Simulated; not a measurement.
# GdP (PbO type): equation of state

An exercise on one series of results from a longer session: the logs are not shown, and one member is left open.

Computed with an electronic-structure code (DFT PBE, scalar-relativistic, plane waves, PAW, unless a step's input says otherwise).

## The structure to begin with

Symmetry: P4/nmm, No. 129, tetragonal system. The conventional cell has a = 5.033 Å, b = 5.033 Å, c = 3.491 Å, α = 90.00°, β = 90.00°, γ = 90.00°. Gd (site symmetry 4mm) is surrounded by 4 P at 2.82 Å. P (site symmetry -4m2) has 4 Gd at 2.82 Å in its first shell of neighbours.

As a file:

```xyz
4
Lattice="5.0333 0.0000 0.0000 0.0000 5.0333 0.0000 0.0000 0.0000 3.4912" Properties=species:S:1:pos:R:3 pbc="T T T"
Gd    2.5166    0.0000    1.2686
Gd    0.0000    2.5166    2.2227
P     0.0000    0.0000    0.0000
P     2.5166    2.5166    0.0000
```

An earlier run at PBE left this cell at 22.112 Å³/atom and -0.01 GPa (8×8×10 mesh).

Volume factors to run: 0.980, 1.020, 0.960, 1.040.

Set-up of the first run:

Contents of input.yaml:

```yaml
crystal:
  lattice:
    - [4.9994909508, 0.0, 0.0]
    - [0.0, 4.9994909508, 0.0]
    - [0.0, 0.0, 3.4678142537]
  atoms:
    - { symbol: Gd, position: [0.5, 0.0, 0.3633571856], spin: 7.6 }
    - { symbol: Gd, position: [0.0, 0.5, 0.6366428144], spin: 7.6 }
    - { symbol: P, position: [0.0, 0.0, 0.0] }
    - { symbol: P, position: [0.5, 0.5, 0.0] }
basis:
  ecutwfc: 420
  ecutrho_ratio: 4
kpoints:
  mp_grid: { grid: [8, 8, 10] }
hamiltonian:
  xc: pbe
scf:
  occupations: { method: gaussian, width: 0.05 }
output:
  forces: true
  stress: true
  eigenvalues: true
  populations: true
magnetization:
  spin_polarized: true
relax:
  f_tol: 0.01
  max_steps: 40
  cell: { stress_tol: 0.1, fix: [volume] }
```

Launch:

```bash
> dft run input.yaml --threads 2 --pin off --max-ram 2662MiB --backend cpu --events-out ev --progress --plain --runs-dir out
```

Among the steps run: Volume × 0.980; At 1.020 of the relaxed volume; At 0.960 of the relaxed volume; At 1.040 of the relaxed volume.

One table of the session follows, with a row left open; its other results are not shown here.

It belongs to the step «The fit». 

```
volume (Å³/atom)  energy (meV/atom)  pressure (GPa)
          21.227               6.54            2.49
          21.669               1.58            1.16
          22.112               0.00           -0.01
          22.554                  ?               ?
          22.996               5.51           -1.94
```

**Question.** Estimate the row for volume (Å³/atom) = 22.554.

Worked estimate for «energy (meV/atom)». A straight line through the neighbours (22.112, 0.00) and (22.996, 5.51) gives 0.00 + (5.51 − 0.00) × (22.554 − 22.112) / (22.996 − 22.112) = 2.75; a parabola fitted to 3 rows on both sides gives 1.31.

As computed: energy (meV/atom): 1.39; pressure (GPa): -1.03. In «energy (meV/atom)» the line misses by +1.36 and the parabola by -0.08.

Limits of these values: Warnings in the runs' records: stability check not made.

Time and hardware: 5 of the runs behind this (inputs of 4 atoms) took 81 s to 1.7 min of wall time each (median 88 s), on 2 threads of Arm Neoverse V2. The hosts were shared, and the program was a development build.
